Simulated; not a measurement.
A crystal relaxed with r2SCAN has space group Cm (No. 8) and a = 11.745 Å, b = 3.549 Å, c = 6.159 Å, β = 99.9°.

```csv
atom,site,x,y,z
As,2a,0.4984,0.5000,0.9920
Sb,2a,0.0016,0.5000,0.5060
As,2a,0.2523,0.0000,0.7543
Sb,2a,0.2479,0.5000,0.2461
Xx,2a,0.0532,0.5000,0.1678
Xx,2a,0.0717,0.0000,0.7067
Xx,2a,0.3176,0.5000,0.9229
Xx,2a,0.3074,0.0000,0.4541
```

The r2SCAN gap is indirect, 0.92 eV (Γ to k = (0.406, 0.406, -0.190)), below the direct gap of 1.35 eV at k = (3/8, 3/8, -1/4). HSE06 gives an indirect gap of 1.37 eV, from Γ to k = (0.406, 0.406, -0.190); the least direct gap is 1.81 eV at k = (3/8, 3/8, -1/4). Meshes: r2SCAN 8×8×4, HSE06 4×4×4.

Question: Which element is Xx?
A. B
B. Tl
C. Ga
D. In

Answer: A. Xx is B: an ordered 8-atom cell of B2SbAs on the zincblende lattice (Cm). Around As lie 4 B at 2.09–2.12 Å; around Sb lie 4 B at 2.24–2.27 Å; around As lie 4 B at 2.06–2.13 Å; around Sb lie 4 B at 2.23–2.28 Å; around B lie 2 As at 2.12 Å and 2 Sb at 2.25–2.27 Å; around B lie 2 As at 2.09 Å and 2 Sb at 2.24 Å; around B lie 3 As at 2.09–2.13 Å and 1 Sb at 2.28 Å; around B lie 1 As at 2.06 Å and 3 Sb at 2.23–2.25 Å.

These are computed values for a spin-unpolarised cell that may be hypothetical; none is a measurement.

Spin-orbit coupling is left out, which matters wherever the heavy atoms make up the band edges.

Where an edge lies off the special points, it is a point of the mesh or the k point where a search put PBE's edge or least direct gap, reused for the other functionals, whose own edges may lie a little apart.

Coordinates of k points refer to the reciprocal vectors of the primitive cell of the runs.

The meshes of the hybrids are coarse, so their gaps aren't converged to the digits shown.

Timing: 6 timed runs behind this (inputs of 8 atoms) needed 18 s to 3.8 min of wall time each (median 77 s), on 4 threads of Arm Neoverse V2. Of these: PBE band structure, 18 s; r2SCAN single point, 32 s; PBE relaxation, 76 s; r2SCAN relaxation, 78 s; HSE06 single point, 3.8 min. Launch command: `dft run input.yaml --threads 4 --pin off --max-ram 6451MiB --backend cpu --events-out ev --progress --plain --runs-dir out`. This isn't a like-for-like benchmark. The hosts were shared, and the program was a development build.
